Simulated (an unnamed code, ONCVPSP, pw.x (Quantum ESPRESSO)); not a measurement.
## From atom to crystal: ONCV potential for Cu

copper, optimised norm-conserving Vanderbilt (ONCV), made with ONCVPSP 4.0.1.1 (patched build) (PBEsol, scalar-relativistic). Core [Ar], reference 3d10 4s0.75 (charge +0.25). Waves: 4s: rc 1.95 bohr, ncon 4, nbas 9, qcut 3.9 1/bohr, 2 projectors, debl 0.5 Ha; p scattering state at 0.06 Ha: rc 1.85 bohr, ncon 4, nbas 7, qcut 5.3 1/bohr, 2 projectors, debl 3.3 Ha; 3d: rc 1.40 bohr, ncon 4, nbas 8, qcut 11.3 1/bohr, 2 projectors, debl 1.2 Ha. Local part: polynomial inside 1.20 bohr (lpopt 3, dvloc0 0 Ha). Core correction: Teter function fitted to the true core (icmod 2), fcfact 0.7.

Crystal test: fcc Cu in pw.x 7.5, no spin, 16³ k-points, Fermi–Dirac smearing 0.01 Ry, cutoffs 135/540 Ry. The reference is all-electron LAPW (unnamed code) with the same functional, mesh and smearing; V0 and B0 come from Birch–Murnaghan fits to the pressures at five volumes. Errors are pseudo minus all-electron; Δ is the rms difference of the E(V) curves that follow from these fits, minima aligned, over ±6 % about the mean V0. Mesh and smearing are coarse, so the numbers serve the comparison and aren't converged zero-temperature values; the lattice is a test structure that the element need not adopt.

```
V (Å³/atom)  P all-electron (GPa)  P pseudo (GPa)
     10.789                  9.10           11.55
     11.073                  3.92            6.73
     11.357                 -0.53            2.42
     11.641                 -4.36           -1.60
     11.925                 -7.66           -5.22
```

All-electron: a0 = 3.564 Å (V0 = 11.32 Å³/atom), B0 = 167.7 GPa.

Pseudopotential: mean pressure error (GPa): +2.68; a0 (Å): 3.586; a0 error (%): +0.60; B0 error (%): -4.5; Δ (meV/atom): 6.9. This is a poor potential for the solid. The generator flags a localised state at positive energy (s at 36 eV).

Problem. At the middle volume, how do free energy and pressure move when the wave cutoff is lowered (ecutrho kept at four times it)?

Solution.

```tsv
cutoff (Ry)	shift of F (meV/atom)	shift of P (GPa)
61	+36741.3	-1665.90
81	+5483.4	-475.22
108	+99.4	-19.83
```

Input at the middle volume:

```
&control
  calculation='scf', prefix='x', pseudo_dir='./', outdir='./tmp', tstress=.true., disk_io='low'
/
&system
  ibrav=0, nat=1, ntyp=1, ecutwfc=135, ecutrho=540, nbnd=13,
  occupations='smearing', smearing='fd', degauss=0.01
/
&electrons
  conv_thr=1e-09, mixing_beta=0.4, electron_maxstep=70
/
ATOMIC_SPECIES
Cu 1.0 Cu.UPF
CELL_PARAMETERS angstrom
  0.00000000 1.78406721 1.78406721
  1.78406721 0.00000000 1.78406721
  1.78406721 1.78406721 0.00000000
ATOMIC_POSITIONS crystal
Cu 0.0000 0.0000 0.0000
K_POINTS automatic
16 16 16 0 0 0
```

```bash
pw.x < Cu.scf.in > Cu.scf.out
```

Lines of the output:

```
Message from routine setup:
     using ibrav=0 with symmetry is DISCOURAGED, use correct ibrav instead
     lattice parameter (alat)  =       4.7679  a.u.
     unit-cell volume          =      76.6408 (a.u.)^3
     number of electrons       =        11.00
     number of Kohn-Sham states=           13
     kinetic-energy cutoff     =     135.0000  Ry
     charge density cutoff     =     540.0000  Ry
     scf convergence threshold =      1.0E-09
     Exchange-correlation= PBESOL
     number of k points=   145  Fermi-Dirac smearing, width (Ry)=  0.0100
     iteration #  1     ecut=   135.00 Ry     beta= 0.40
     total energy              =    -109.44933447 Ry
     estimated scf accuracy    <       1.37899664 Ry
     iteration #  2     ecut=   135.00 Ry     beta= 0.40
     total energy              =    -109.86517657 Ry
     estimated scf accuracy    <       0.35008183 Ry
     iteration #  3     ecut=   135.00 Ry     beta= 0.40
     total energy              =    -109.91110193 Ry
     estimated scf accuracy    <       0.00568452 Ry
     iteration #  4     ecut=   135.00 Ry     beta= 0.40
     c_bands:  1 eigenvalues not converged
     total energy              =    -109.91321095 Ry
     estimated scf accuracy    <       0.00863554 Ry
     iteration #  5     ecut=   135.00 Ry     beta= 0.40
     total energy              =    -109.91410274 Ry
     estimated scf accuracy    <       0.00032063 Ry
     iteration #  6     ecut=   135.00 Ry     beta= 0.40
     c_bands:  1 eigenvalues not converged
     total energy              =    -109.91412422 Ry
     estimated scf accuracy    <       0.00004797 Ry
     iteration #  7     ecut=   135.00 Ry     beta= 0.40
     total energy              =    -109.91413366 Ry
     estimated scf accuracy    <       0.00000133 Ry
     iteration #  8     ecut=   135.00 Ry     beta= 0.40
     total energy              =    -109.91413223 Ry
     estimated scf accuracy    <       0.00000372 Ry
     iteration #  9     ecut=   135.00 Ry     beta= 0.40
     total energy              =    -109.91413233 Ry
     estimated scf accuracy    <       0.00000028 Ry
     iteration # 10     ecut=   135.00 Ry     beta= 0.40
     total energy              =    -109.91413234 Ry
     estimated scf accuracy    <       0.00000006 Ry
     iteration # 11     ecut=   135.00 Ry     beta= 0.40
     total energy              =    -109.91413233 Ry
     estimated scf accuracy    <       0.00000003 Ry
     iteration # 12     ecut=   135.00 Ry     beta= 0.40
     the Fermi energy is    13.5185 ev
!    total energy              =    -109.91413234 Ry
     estimated scf accuracy    <          4.6E-10 Ry
     smearing contrib. (-TS)   =      -0.00133830 Ry
     The total energy is F=E-TS. E is the sum of the following terms:
     one-electron contribution =     -19.57469631 Ry
     hartree contribution      =      25.80274145 Ry
     xc contribution           =     -33.86514187 Ry
     ewald contribution        =     -82.27569731 Ry
     convergence has been achieved in  12 iterations
          total   stress  (Ry/bohr**3)                   (kbar)     P=       24.21
```

The run at the middle volume (145 k-points, 12 iterations) took about 1.9 min on one core of a shared host (Neoverse-N1, 64 threads, 124 GiB, load 51).
